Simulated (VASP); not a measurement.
# GaSb: electron localisation function

GaSb, F-43m (no. 216), 2 atoms in the cell. LDA, electron localisation function; PAW potentials Sb, Ga_d (LDA set).

## Input

INCAR:
```
ALGO     = Normal         # electronic algorithm
EDIFF    = 1E-7           # SCF threshold, eV
ENCUT    = 750            # plane-wave cutoff, eV
GGA      = CA             # functional
ISMEAR   = 0              # smearing method
LASPH    = True           # aspherical terms in the spheres
LCHARG   = False          # write CHGCAR
LELF     = True           # ELF
LREAL    = False          # projectors in reciprocal space
LWAVE    = False          # write WAVECAR
NBANDS   = 16             # bands
NELM     = 120            # most SCF steps
NPAR     = 1            
PREC     = Accurate       # precision mode
SIGMA    = 0.02           # smearing width, eV
```

KPOINTS:
```
Automatic mesh
0
Gamma
  11 11 11
  0 0 0
```

POSCAR:
```
GaSb
1.0
    0.0000000000      3.0590000000      3.0590000000
    3.0590000000      0.0000000000      3.0590000000
    3.0590000000      3.0590000000      0.0000000000
Sb Ga
1 1
Direct
    0.7500000000      0.7500000000      0.7500000000
    0.0000000000      0.0000000000      0.0000000000
```

Commands:
```
cat potpaw_LDA.64/Sb/POTCAR potpaw_LDA.64/Ga_d/POTCAR > POTCAR
mpirun -np 2 vasp_std > vasp.out
```

## Result

- Largest ELF farther than 0.7 Å from a nucleus: 0.867

ELF midway between the nearest atoms of each pair of elements:

| Atoms | Distance (Å) | ELF |
|---|---|---|
| Sb-Ga | 2.649 | 0.804 |

ELF along the shortest bond, outside the cores:

| Distance from the first atom (Å) | ELF |
|---|---|
| 0.79 | 0.827 |
| 0.93 | 0.854 |
| 1.06 | 0.867 |
| 1.19 | 0.853 |
| 1.32 | 0.804 |
| 1.46 | 0.665 |
| 1.59 | 0.500 |
| 1.72 | 0.428 |
| 1.85 | 0.384 |

VASP 6.6.1 took 35 s on 2 cores (AMD EPYC 7R13 (Zen 3)), a shared host.
